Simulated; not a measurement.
## linear In chain: how converged is the conductance?

Wanted: the settings that a converged conductance needs.

Main program and level: unnamed code; DFT PBE, plane waves, PAW; relaxation of a chain's period, in the first sound run; inputs show where later runs differ.

## 1. Starting point

The cell holds 1 atom: 1 In. Cell: a = 7.500 Å, b = 7.500 Å, c = 2.641 Å, α = 90.0°, β = 90.0°, γ = 90.0°. Vacuum lies along a and b. The structure's axis is c.

## 2. Relaxing the period

Band widths follow the bond lengths, so the chain is relaxed first. The atoms and the third cell vector are free; the box across stays fixed as vacuum. Moments are seeded so that a magnetic state can form if it lies lower. A Fermi-Dirac smearing is set since the result may be a metal. The pressure printed is a third of the stress's trace over the whole box, vacuum included; only the stress along the axis is relaxed.

input.yaml reads:

```yaml
crystal:
  lattice:
    - [7.5, 0.0, 0.0]
    - [0.0, 7.5, 0.0]
    - [0.0, 0.0, 2.6412]
  atoms:
    - { symbol: In, position: [0.5, 0.5, 0.0], spin: 0.5 }
magnetization:
  spin_polarized: true
kpoints:
  mp_grid: { grid: [1, 1, 31] }
scf:
  occupations: { method: fermi_dirac, width: 0.05 }
hamiltonian:
  xc: pbe
relax:
  cell: { fix: [a, b, alpha, beta, gamma] }
  max_steps: 60
```

Run with:

```bash
$ dft run input.yaml --threads 4 --pin off --max-ram 8192MiB --backend cpu --events-out ev --progress --plain --runs-dir out
```

Numbers of over 12 decimals in the logs are rounded to 6 here.

The log of the run:

```text
Engine: dft, x86_64-unknown-linux-gnu
Pseudopotentials: kind: paw
Pseudopotential: In, paw, valence charge 13, recommended cutoff 420 eV (normal), In.paw
Functional definition: PBE
  parameter kappa = 0.804
  parameter beta = 0.066725
  exchange = pbe_x(kappa = kappa, mu = beta*pi^2/3)
  correlation = pbe_c(beta = beta)
Crystal: 1 atoms, lattice volume = 148.567 Å³
Basis set: ecut = 420 eV, 2929 PW (Γ), exchange–correlation on 108×108×36 points (8 copies of the dense FFT grid, shifted against one another)
Bands: 11, of which v1, the nominal top of the filled ones, is band 7 counted from 1 (6 counted from 0)
Symmetry: 16 space group operations
Space group: P4/mmm (ITA 123), of the structure as read, at distance tolerance 5.3e-5 Å
Magnetic group: BNS 123.339 (UNI 999), of the structure as read, at distance tolerance 5.3e-5 Å
k-points: 16 of 31
Non-local potential: In, projectors of the file, l = 0: 2, l = 1: 2, l = 2: 2, l = 3: 2
PAW form: soft (Blöchl's): semilocal exchange-correlation on the pseudo side does not see the compensation charge
PAW one-centre angular grid: In, 590 points (default); XC on 64 Gauss nodes
Initial density: superposition of atomic densities (neutral atoms: chi_scale 0, normalization atom)
Starting moments: Σ|m| = 0.5 μB on 1 of 1 site
Initial wavefunctions: pseudopotential atomic-orbital guess
Functional: x = pbe(κ = 0.804, μ = 0.219515), c = pbe(β = 0.066725)
iter 1 solved again at ethr=1.43e-3 eV; its pass at ethr=3.10e-3 eV (dr2=1.86e-1 eV) is discarded
SCF iter   1: F=—  HF=-5596.550847 eV  |F-HF|=—  |Δ(HF+E_count)|=         —  Δρ=1.19e-2 (↑1.19e-2 ↓1.04e-2)  dr2=1.89e-1  dr2_m=1.41e-1  M=0.083 μB ∫|m|=0.083 μB  β_m=0.30  ethr=1.43e-3  ⟨swp⟩=1.0  Hψ=2921  notcnv=0
preconditioner: auto → LDOS  [metal: Δε(μ)=0.072 eV  Ē_g=16.227 eV  σ=0.050 eV  W_gap=0.33  n_scr=12 (ndim 8)  ℏωp=11.0 eV  f_vac=0.601  D(μ)=1.51/eV (n_scr^D=8)]
spin=Collinear: LDOS preconditioning applied to the charge; magnetization (m = ρ↑ − ρ↓) channel mixes plain (no charge-response kernel on spin).
SCF iter   2: F=—  HF=-5596.533652 eV  |F-HF|=—  |Δ(HF+E_count)|=   1.72e-2  Δρ=7.96e-3 (↑7.96e-3 ↓7.76e-3)  dr2=9.62e-2  dr2_m=7.08e-2  M=0.070 μB ∫|m|=0.070 μB  β_m=0.30  ethr=1.43e-3  ⟨swp⟩=1.9  Hψ=430  notcnv=0
SCF iter   3: F=—  HF=-5596.512891 eV  |F-HF|=—  |Δ(HF+E_count)|=   2.08e-2  Δρ=5.91e-3 (↑4.49e-3 ↓5.91e-3)  dr2=1.06e-2  dr2_m=3.56e-2  M=0.060 μB ∫|m|=0.060 μB  β_m=0.30  ethr=7.40e-4  ⟨swp⟩=2.7  Hψ=712  notcnv=0
SCF iter   4: F=—  HF=-5596.518908 eV  |F-HF|=—  |Δ(HF+E_count)|=   6.02e-3  Δρ=3.93e-3 (↑3.93e-3 ↓3.39e-3)  dr2=2.87e-3  dr2_m=1.79e-2  M=0.052 μB ∫|m|=0.052 μB  β_m=0.30  ethr=8.12e-5  ⟨swp⟩=2.0  Hψ=705  notcnv=0
SCF iter   5: F=—  HF=-5596.520761 eV  |F-HF|=—  |Δ(HF+E_count)|=   1.85e-3  Δρ=2.71e-3 (↑2.71e-3 ↓2.48e-3)  dr2=9.77e-4  dr2_m=9.04e-3  M=0.045 μB ∫|m|=0.045 μB  β_m=0.30  ethr=2.21e-5  ⟨swp⟩=2.9  Hψ=591  notcnv=0
SCF iter   6: F=—  HF=-5596.522009 eV  |F-HF|=—  |Δ(HF+E_count)|=   1.25e-3  Δρ=1.84e-3 (↑1.84e-3 ↓1.83e-3)  dr2=5.06e-5  dr2_m=4.56e-3  M=0.039 μB ∫|m|=0.039 μB  β_m=0.30  ethr=7.52e-6  ⟨swp⟩=2.4  Hψ=599  notcnv=0
SCF iter   7: F=—  HF=-5596.522606 eV  |F-HF|=—  |Δ(HF+E_count)|=   5.97e-4  Δρ=1.30e-3 (↑1.30e-3 ↓1.30e-3)  dr2=1.87e-5  dr2_m=2.30e-3  M=0.034 μB ∫|m|=0.035 μB  β_m=0.30  ethr=3.89e-7  ⟨swp⟩=1.7  Hψ=421  notcnv=0
Mixer restart at iter 7: flushing history
spin-set hold released at iteration 7 (site moments contracting): the magnetisation degrees of freedom join the quasi-Newton model from the next iteration; the mixer history was flushed
SCF iter   8: F=—  HF=-5596.522915 eV  |F-HF|=—  |Δ(HF+E_count)|=   3.09e-4  Δρ=9.28e-4 (↑9.28e-4 ↓9.26e-4)  dr2=1.11e-5  dr2_m=1.17e-3  M=0.030 μB ∫|m|=0.030 μB  β_m=0.65  ethr=1.44e-7  ⟨swp⟩=1.3  Hψ=372  notcnv=0
SCF iter   9: F=—  HF=-5596.523336 eV  |F-HF|=—  |Δ(HF+E_count)|=   4.20e-4  Δρ=6.13e-5 (↑5.54e-5 ↓6.13e-5)  dr2=5.36e-7  dr2_m=4.58e-6  M=0.015 μB ∫|m|=0.016 μB  β_m=0.82  ethr=8.54e-8  ⟨swp⟩=2.5  Hψ=676  notcnv=0
SCF iter  10: F=—  HF=-5596.523368 eV  |F-HF|=—  |Δ(HF+E_count)|=   3.24e-5  Δρ=4.13e-5 (↑3.81e-5 ↓4.13e-5)  dr2=1.28e-7  dr2_m=2.14e-6  M=0.010 μB ∫|m|=0.011 μB  β_m=0.91  ethr=4.12e-9  ⟨swp⟩=2.6  Hψ=598  notcnv=0
SCF iter  11: F=—  HF=-5596.523395 eV  |F-HF|=—  |Δ(HF+E_count)|=   2.68e-5  Δρ=5.14e-6 (↑5.14e-6 ↓4.12e-6)  dr2=4.35e-8  dr2_m=1.63e-8  M=0.001 μB ∫|m|=0.001 μB  β_m=0.96  ethr=7.69e-10  ⟨swp⟩=5.8  Hψ=1253  notcnv=0
SCF iter  12: F=—  HF=-5596.523395 eV  |F-HF|=—  |Δ(HF+E_count)|=   2.28e-7  Δρ=2.52e-6 (↑2.52e-6 ↓2.48e-6)  dr2=3.09e-8  dr2_m=9.16e-10  M=0.000 μB ∫|m|=0.000 μB  β_m=0.82  ethr=3.34e-10  ⟨swp⟩=4.0  Hψ=1042  notcnv=0
SCF iter  13: F=—  HF=-5596.523395 eV  |F-HF|=—  |Δ(HF+E_count)|=  3.22e-10  Δρ=5.69e-7 (↑5.69e-7 ↓3.07e-7)  dr2=1.51e-9  dr2_m=1.29e-10  M=0.000 μB ∫|m|=0.000 μB  β_m=0.91  ethr=2.38e-10  ⟨swp⟩=3.8  Hψ=941  notcnv=0
SCF iter  14: F=-5596.523395 eV  HF=-5596.523395 eV  |F-HF|=2.09e-11  |Δ(HF+E_count)|=   2.26e-9  Δρ=8.35e-8 (↑8.35e-8 ↓6.34e-8)  dr2=7.85e-11  dr2_m=1.46e-12  M=0.000 μB ∫|m|=0.000 μB  ethr=1.16e-11  ⟨swp⟩=3.0  Hψ=812  notcnv=0
WARN: the starting moments were not kept: the SCF closed with an absolute magnetisation of 4.6e-6 μB, where they sum to 0.5 μB in size (1 site). That is at most 0.1 of that sum. Measured as dr2_m measures the in/out step, that magnetisation stands 1.1e-12 eV from none, at or under the dr2_threshold of 1.0e-7 eV: it is no larger than a step whose dr2_m would equal this threshold. The system may hold no moment; this SC [...]
SCF 1 converged in 14 iterations: F = -5596.523395 eV  dr2 = 7.85e-11
  greatest PAW one-centre occupation: 0.982 electrons in one spin orbital (limit 2), on the In atom at site 0 (counted from 0), in its partial waves of l = 2
relax step   1: F+E_penalty+E_count = -5596.52339507 eV  Δ(F+E_penalty+E_count) = +0.000e0 eV  max|allowed force component| = 0.000e0 eV/Å  Δτ_max = 0.0000 Å  P = +0.879 GPa  Ω = 148.567 Å³  fix = [a, b, alpha, beta, gamma]  reactions: a +0.205, b +0.205 GPa  (14 SCF iters, dr2 threshold 1.00e-7 eV, accepted)
Crystal: 1 atoms, lattice volume = 154.362 Å³
Basis set: ecut = 420 eV, 3073 PW (Γ), exchange–correlation on 108×108×36 points (8 copies of the dense FFT grid, shifted against one another)
Initial density: handed on by an earlier stage of this run
Starting moments: Σ|m| = 0.5 μB on 1 of 1 site; this step starts from the density that it was given
Initial wavefunctions: those handed on with the density
[...]
SCF iter   9: F=-5596.611584 eV  HF=-5596.611584 eV  |F-HF|=9.48e-10  |Δ(HF+E_count)|=   2.49e-9  Δρ=3.61e-7 (↑3.61e-7 ↓3.58e-7)  dr2=3.33e-13  dr2_m=1.90e-10  M=-0.004 μB ∫|m|=0.004 μB  β_m=0.99  ethr=1.00e-12  ⟨swp⟩=1.0  Hψ=1050  notcnv=0
iter 10 did not close the SCF: its close was put off for a magnetic moment that had not settled (scf_convergence_deferred on its scf_iter line)
SCF iter  10: F=-5596.611584 eV  HF=-5596.611584 eV  |F-HF|=8.83e-10  |Δ(HF+E_count)|=   4.54e-9  Δρ=3.47e-7 (↑3.47e-7 ↓3.47e-7)  dr2=4.23e-13  dr2_m=1.78e-10  M=-0.004 μB ∫|m|=0.004 μB  β_m=1.00  ethr=1.00e-12  ⟨swp⟩=1.0  Hψ=1087  notcnv=0
SCF iter  11: F=-5596.611584 eV  HF=-5596.611584 eV  |F-HF|=6.91e-11  |Δ(HF+E_count)|=   5.90e-8  Δρ=9.66e-8 (↑9.66e-8 ↓8.55e-8)  dr2=8.03e-12  dr2_m=1.02e-11  M=-0.001 μB ∫|m|=0.001 μB  ethr=1.00e-12  ⟨swp⟩=1.0  Hψ=1334  notcnv=0
the starting moments were not kept: the SCF closed with an absolute magnetisation of 1.0e-3 μB, where they sum to 0.5 μB in size (1 site). That is at most 0.1 of that sum. Measured as dr2_m measures the in/out step, that magnetisation stands 4.9e-8 eV from none, at or under the dr2_threshold of 1.0e-7 eV: it is no larger than a step whose dr2_m would equal this threshold.
SCF 3 converged in 11 iterations: F = -5596.611584 eV  dr2 = 8.03e-12
relax step   3: F+E_penalty+E_count = -5596.61158436 eV  Δ(F+E_penalty+E_count) = -3.801e-2 eV  max|allowed force component| = 0.000e0 eV/Å  Δτ_max = 0.0000 Å  P = +0.231 GPa  Ω = 160.757 Å³  energy of the carried Pulay correction = -7.615e-4 eV  fix = [a, b, alpha, beta, gamma]  reactions: a +0.169, b +0.169 GPa  (11 SCF iters, dr2 threshold 1.00e-7 eV, accepted)
[...]
relax step   4: F+E_penalty+E_count = -5596.61289766 eV  Δ(F+E_penalty+E_count) = -1.313e-3 eV  max|allowed force component| = 0.000e0 eV/Å  Δτ_max = 0.0000 Å  P = +0.059 GPa  Ω = 163.556 Å³  energy of the carried Pulay correction = -9.270e-4 eV  fix = [a, b, alpha, beta, gamma]  reactions: a +0.168, b +0.168 GPa  (11 SCF iters, dr2 threshold 1.00e-7 eV, accepted)
[...]
relax step   5: F+E_penalty+E_count = -5596.61343924 eV  Δ(F+E_penalty+E_count) = -5.416e-4 eV  max|allowed force component| = 0.000e0 eV/Å  Δτ_max = 0.0000 Å  P = +0.106 GPa  Ω = 162.690 Å³  energy of the carried Pulay correction = -8.762e-4 eV  fix = [a, b, alpha, beta, gamma]  reactions: a +0.168, b +0.168 GPa  (6 SCF iters, dr2 threshold 6.35e-8 eV, accepted)
Basis set: ecut = 420 eV, 3185 PW (Γ), exchange–correlation on 108×108×40 points (8 copies of the dense FFT grid, shifted against one another)
Initial wavefunctions: pseudopotential atomic-orbital guess (no wavefunctions were taken with the density)
iter 1 solved again at ethr=3.87e-7 eV; its pass at ethr=3.10e-3 eV (dr2=5.03e-5 eV) is discarded
SCF iter   1: F=—  HF=-5596.613850 eV  |F-HF|=—  |Δ(HF+E_count)|=         —  Δρ=2.45e-5 (↑2.45e-5 ↓2.45e-5)  dr2=7.29e-7  dr2_m=2.78e-12  M=0.000 μB ∫|m|=0.000 μB  β_m=0.30  ethr=3.87e-7  ⟨swp⟩=2.8  Hψ=3196  notcnv=0
preconditioner: auto → LDOS  [metal: Δε(μ)=0.107 eV  Ē_g=15.656 eV  σ=0.050 eV  W_gap=0.41  n_scr=12 (ndim 8)  ℏωp=10.5 eV  f_vac=0.627  D(μ)=2.26/eV (n_scr^D=8)]
spin=Collinear: LDOS preconditioning applied to the charge; magnetization (m = ρ↑ − ρ↓) channel mixes plain (no charge-response kernel on spin).
SCF iter   2: F=—  HF=-5596.613848 eV  |F-HF|=—  |Δ(HF+E_count)|=   1.60e-6  Δρ=1.58e-5 (↑1.58e-5 ↓1.58e-5)  dr2=2.64e-7  dr2_m=2.13e-12  M=0.000 μB ∫|m|=0.000 μB  β_m=0.50  ethr=5.61e-9  ⟨swp⟩=2.1  Hψ=558  notcnv=0
SCF iter   3: F=—  HF=-5596.613857 eV  |F-HF|=—  |Δ(HF+E_count)|=   8.61e-6  Δρ=3.55e-6 (↑3.54e-6 ↓3.55e-6)  dr2=1.23e-8  dr2_m=1.40e-12  M=0.000 μB ∫|m|=0.000 μB  β_m=0.59  ethr=2.03e-9  ⟨swp⟩=2.1  Hψ=574  notcnv=0
SCF iter   4: F=—  HF=-5596.613857 eV  |F-HF|=—  |Δ(HF+E_count)|=   2.10e-7  Δρ=3.32e-7 (↑3.32e-7 ↓3.31e-7)  dr2=2.35e-10  dr2_m=1.29e-12  M=0.000 μB ∫|m|=0.000 μB  β_m=0.77  ethr=9.44e-11  ⟨swp⟩=2.0  Hψ=570  notcnv=0
SCF iter   5: F=—  HF=-5596.613859 eV  |F-HF|=—  |Δ(HF+E_count)|=   2.40e-6  Δρ=7.56e-8 (↑7.56e-8 ↓6.02e-8)  dr2=8.58e-11  dr2_m=1.26e-12  M=0.000 μB ∫|m|=0.000 μB  β_m=0.89  ethr=1.81e-12  ⟨swp⟩=3.4  Hψ=656  notcnv=0
SCF iter   6: F=—  HF=-5596.613859 eV  |F-HF|=—  |Δ(HF+E_count)|=  8.99e-10  Δρ=5.01e-8 (↑5.01e-8 ↓2.90e-8)  dr2=3.43e-11  dr2_m=1.27e-12  M=0.000 μB ∫|m|=0.000 μB  β_m=0.94  ethr=1.00e-12  ⟨swp⟩=2.0  Hψ=412  notcnv=0
SCF iter   7: F=-5596.613859 eV  HF=-5596.613859 eV  |F-HF|=3.64e-12  |Δ(HF+E_count)|=  1.68e-10  Δρ=3.55e-8 (↑3.55e-8 ↓2.66e-8)  dr2=3.38e-12  dr2_m=1.32e-12  M=0.000 μB ∫|m|=0.000 μB  ethr=1.00e-12  ⟨swp⟩=3.5  Hψ=1333  notcnv=0
the starting moments were not kept: the SCF closed with an absolute magnetisation of 4.8e-4 μB, where they sum to 0.5 μB in size (1 site). That is at most 0.1 of that sum.
SCF 6 converged in 7 iterations: F = -5596.613859 eV  dr2 = 3.38e-12
relax step   6: F+E_penalty+E_count = -5596.61385917 eV  Δ(F+E_penalty+E_count) = -4.199e-4 eV  max|allowed force component| = 0.000e0 eV/Å  Δτ_max = 0.0000 Å  P = +0.104 GPa  Ω = 162.690 Å³  fix = [a, b, alpha, beta, gamma]  reactions: a +0.167, b +0.167 GPa  stress off target by 2.34e-2 GPa on what of the cell is left free  SCF on the basis re-selected at this cell (its energy is not comparable with the rows above)  (7 SCF iters)
basis re-selected at this cell: Δ(F+E_penalty+E_count) = -4.199e-4 eV, ΔP = -0.003 GPa vs the last step (what re-selecting the basis moved, of the pressure what is left beyond the Pulay correction that the steps carried, after the strain that the cell walked since its last selection, with what the two solves' SCF thresholds leave and, on support functions, any second-order correction that the steps lacked; it is no measure of the basis error at this ecutwfc). The dense FFT grid was sized anew with the basis: this SCF ran on 54×54×20 points, the steps before it on 54×54×18, so part of this shift can come from that change (see relax.cell in the input reference). [rest of the remark cut]
SCF converged after 7 iterations
Magnetization: 0.0005 μB (6.5002 up, 6.4998 down)
Absolute magnetization: 0.0005 μB (∫|ρ↑−ρ↓|, with the PAW one-centre terms)
Spin contamination: 0.0000 ħ² per cell (⟨S²⟩ above its minimum at these occupations)
Per-site moments (μB) at R_I (Å): [(0.000100351, 1.193062)]
Free energy (F): -5596.613859 eV
Harris-Foulkes:  -5596.613859 eV  (|F-HF|=3.64e-12)
Internal energy: -5596.595182 eV  (E = F + TS)
E sigma→0 (E₀):  -5596.604521 eV
Entropy (-TS):   -0.018677 eV (-18.677 meV/atom)
Fermi energy:    -1.149512 eV
--- Per-component energies (eV) ---
  E_band       = -173.940003
  E_kinetic    = 239.867277
  E_local      = -2491.471918  (includes V_loc(G=0)·N_el)
  E_nonlocal   = 365.517715
  E_hartree    = 1053.626964
  E_xc         = -214.760055
  E_vxc        = -98.067689  (∫ρ·V_xc dr)
  E_paw        = -4150.887999  (= ΣΔE_a)
  E_vpaw       = -297.039237  (= ΣTr[D̂ρ^β])
  E_aug_tail   = 0.000026  (compensation charges beyond the density's cutoff)
  E_ewald      = -398.487191
  E_smearing   = -0.018677  (= −TS)
  E_closure    = 0.000000  (closes the sum)
  Σ components = -5596.613859   (vs F -5596.613859, Δ=0.00e0)
--- Forces (eV/Å), atoms counted from 1 ---
  atom   1  In     0.00000000     0.00000000     0.00000000
  max |Σ_I F_I| component: 0.00e0 eV/Å
--- Stress (GPa, compression-positive) ---
        0.166979       0.000000       0.000000
        0.000000       0.166979       0.000000
        0.000000       0.000000      -0.023358
  P = ⅓ Tr σ = 0.1035 GPa (1.035 kbar)
--- Relaxed structure (5 steps of the walk, 5 accepted, 1 SCFs on fresh bases) ---
  F+E_penalty+E_count = -5596.61385917 eV   max|allowed force component| = 0.000e0 eV/Å   (the final SCF, on the basis selected at the relaxed cell)
  cell:  # Å, volume = 162.6903 Å³
    - [7.5, 0.0, 0.0]
    - [0.0, 7.5, 0.0]
    - [0.0, 0.0, 2.892272]
  atoms:
    - { symbol: In, position: [0.5, 0.5, 0.0] }
```

Wall time 5.9 s (4 threads of Intel Xeon Platinum 8488C (Sapphire Rapids), shared host); peak memory 0.48 GiB.

Step by step:

```tsv
step	energy less that of the first step (eV)	largest force component (eV/Å)	pressure (GPa)	volume (Å³)
1	0.0000	0.0000	0.88	148.57
2	-0.0502	0.0000	0.51	154.36
3	-0.0882	0.0000	0.23	160.76
4	-0.0895	0.0000	0.06	163.56
5	-0.0900	0.0000	0.11	162.69
6*	-0.0905	0.0000	0.10	162.69
```

Relaxation steps marked * repeat the geometry before them on a plane-wave basis chosen anew for their cell, so energy and pressure can jump there.

```tsv
cell as run	before	after	change
c (Å)	2.641	2.892	+9.5 %
```

Final coordinates:

```xyz
1
Lattice="7.5000 0.0000 0.0000 0.0000 7.5000 0.0000 0.0000 0.0000 2.8923" Properties=species:S:1:pos:R:3
In    3.7500    3.7500    0.0000
```

Numbers from this step:

| Property | Result |
| --- | --- |
| energy at zero smearing | -5596.6045 eV |
| cell length along the wire | 2.892 Å |

The cell's length comes to 2.892 Å with no moment.

(Part 1 of 4 ends here.)

[Logs are printed without paths, hosts, clocks, repeated set-up lines and the standing remarks that a program may print on its own settings, such as how far it seeks lower states.]

[Hosts, paths, dates, database ids (printed as entryN), source tags and the programs' standing remarks are cut or masked in the printed files.]
